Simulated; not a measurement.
Theory: DFT PBE, scalar-relativistic, plane waves, PAW. Cutoff 420 eV, Γ-centred meshes of about 0.25 Å⁻¹ or finer for metals and 0.3 Å⁻¹ for insulators (2π included), Gaussian smearing. These runs have no spin polarisation.

A search over trial structures of Ti₂TeS gave this relaxed cell.

```yaml
crystal:
  lattice:
    - [3.71943, 0.00000, 0.00000]
    - [-1.85972, 3.22113, 0.00000]
    - [0.00000, 0.00000, 12.25870]
  atoms:
    - { symbol: Ti, position: [0.66667, 0.33333, 0.90929] }
    - { symbol: Ti, position: [0.33333, 0.66667, 0.09072] }
    - { symbol: Ti, position: [0.66667, 0.33333, 0.59071] }
    - { symbol: Ti, position: [0.33333, 0.66667, 0.40929] }
    - { symbol: Te, position: [0.66667, 0.33333, 0.25000] }
    - { symbol: Te, position: [0.33333, 0.66667, 0.75000] }
    - { symbol: S, position: [0.00000, 0.00000, 0.00000] }
    - { symbol: S, position: [0.00000, 0.00000, 0.50000] }
```

Wave vectors count in units of this cell's reciprocal vectors.

Task: Is it a true minimum?

Result: No. The phonons on a 2×2×1 q mesh of the computed 8-atom cell go imaginary, to 76i cm⁻¹ at q = (0.00, -0.50, 0.00). (Phonon run: 12×12×4 k mesh, Gaussian smearing of 0.10 eV.) With atoms moved at random and symmetry off, it falls by 10 meV/atom into Pnma (No. 62). Conventional cell: a = 12.274 Å, b = 3.644 Å, c = 6.504 Å. Ti on its first site is surrounded by 3 S at 2.41–2.45 Å and 3 Te at 2.82–2.98 Å; Ti on its second site is surrounded by 3 S at 2.45–2.46 Å and 3 Te at 2.82–2.97 Å; Te has 6 Ti at 2.82–2.98 Å; S is surrounded by 6 Ti at 2.41–2.46 Å.

```cif
data_structure
_symmetry_space_group_name_H-M 'Pnma'
_symmetry_Int_Tables_number 62
_cell_length_a 12.2735
_cell_length_b 3.6441
_cell_length_c 6.5041
_cell_angle_alpha 90.000
_cell_angle_beta 90.000
_cell_angle_gamma 90.000
_cell_volume 290.90
loop_
_atom_site_label
_atom_site_type_symbol
_atom_site_symmetry_multiplicity
_atom_site_Wyckoff_symbol
_atom_site_fract_x
_atom_site_fract_y
_atom_site_fract_z
_atom_site_occupancy
Ti1 Ti 4 c 0.41311 0.25000 0.88626 1
Ti2 Ti 4 c 0.40373 0.75000 0.45347 1
Te1 Te 4 c 0.74456 0.25000 0.90775 1
S1 S 4 c 0.52172 0.75000 0.75789 1
```

Spin–orbit coupling, which can matter for Te, is left out. Phonons of metals hang on the k mesh and the smearing.

Wall times, where recorded: PBE cell relaxation (2 runs, 8 to 16 atoms), 83 to 84 s each on 1 to 4 threads; PBE phonon run, 7.9 min on 3 threads. They ran on Intel Xeon 6975P-C (Granite Rapids). Launch command of the longest: `dft run input.yaml --threads 3 --pin off --max-ram 7680MiB --backend cpu --events-out ev --progress --plain --runs-dir out`. The times give a sense of scale, and aren't a controlled comparison. The hosts were shared with other jobs. The program was a development build.
